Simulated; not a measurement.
Method: DFT PBE, scalar-relativistic, plane waves, PAW. All cells share a 420 eV cutoff and Γ-centred k meshes spaced at most about 0.3 Å⁻¹ (about 0.25 or finer for metals, 2π included). Spin is collinear in cells that carry moments; the others ran without spin or lost their moments.

These are static total energies at zero pressure.

Question: Order these relaxed structures of CdPtF3 by energy, lowest first, with the energy over the lowest of them.
1.
(no moments)
```
CELL_PARAMETERS angstrom
4.62683 0.00000 0.00000
0.00000 4.62683 0.00000
0.00000 0.00000 3.94745
ATOMIC_POSITIONS crystal
Cd 0.50000 0.50000 0.50000
Pt 0.00000 0.00000 0.00000
F 0.00000 0.50000 0.00000
F 0.50000 0.00000 0.00000
F 0.50000 0.50000 0.00000
```

2.
(parallel moments up to 0.7 μB)
```
CELL_PARAMETERS angstrom
5.66030 0.00000 0.00000
-2.83015 4.90196 0.00000
0.00000 0.00000 5.31533
ATOMIC_POSITIONS crystal
Cd 0.00000 0.00000 0.50000
Pt 0.00000 0.00000 0.00000
F 0.63886 0.00000 0.50000
F 0.00000 0.63886 0.50000
F 0.36114 0.36114 0.50000
```

3.
(no moments)
```
CELL_PARAMETERS angstrom
4.34025 0.00000 0.00000
0.00000 4.34025 0.00000
0.00000 0.00000 4.34025
ATOMIC_POSITIONS crystal
Cd 0.00000 0.00000 0.00000
Pt 0.50000 0.50000 0.50000
F 0.50000 0.50000 0.00000
F 0.00000 0.50000 0.50000
F 0.50000 0.00000 0.50000
```

4.
(no moments)
```
CELL_PARAMETERS angstrom
4.70862 0.00000 0.00000
0.00000 2.68119 3.27148
0.00000 -2.68119 3.27148
ATOMIC_POSITIONS crystal
Cd 0.00000 0.55851 0.55851
Pt 0.50000 0.77733 0.77733
F 0.50000 0.27231 0.76096
F 0.50000 0.76096 0.27231
F 0.00000 0.23788 0.23788
```

5.
(no moments)
```
CELL_PARAMETERS angstrom
4.59208 0.00000 0.00000
0.00000 4.59208 0.00000
0.00000 0.00000 4.23938
ATOMIC_POSITIONS crystal
Cd 0.00000 0.00000 0.90407
Pt 0.50000 0.50000 0.77452
F 0.50000 0.00000 0.80810
F 0.00000 0.50000 0.80810
F 0.00000 0.00000 0.39521
```

Answer: 4 (0 meV/atom), 5 (62 meV/atom), 3 (260 meV/atom), 1 (422 meV/atom), 2 (981 meV/atom). Forms: cell 4 Amm2; cell 5 P4mm; cell 3 cubic perovskite type, Pm-3m; cell 1 P4/mmm; cell 2 P-62m. Counting F atoms around Cd and Pt (those within 1.25 times the shortest such distance or 1.15 times the sum of covalent radii, 1.27 where that leaves under three; the shortest distance is added where it exceeds 1.18 times the sum of covalent radii): cell 4 has Cd 1, Pt 4; cell 5 has Cd 6, Pt 4 from 2.3 Å; cell 3 has Cd 12 from 3.1 Å, Pt 6; cell 1 has Cd 2, Pt 4 from 2.3 Å; cell 2 has Cd 3, Pt 6 from 3.4 Å. All come from invented guesses.

No dispersion correction is applied, so the spacing and binding between layers, chains or molecules are poorly described (P4/mmm, P-62m), and this can change margins and order among such cells. These runs have no spin–orbit coupling, which can matter for Pt. In Amm2, P4mm, Pm-3m, P4/mmm an odd number of electrons in the primitive cell allows no gap without spin; a larger cell or a magnetic state could open one. A magnetic state wasn't ruled out in cells without spin, among them Amm2, P4mm, Pm-3m, P4/mmm. Another magnetic order may lie lower. Cells relaxed within their symmetry can be saddle points. Some candidate types were left out of the draw beforehand, so a known form may be missing.
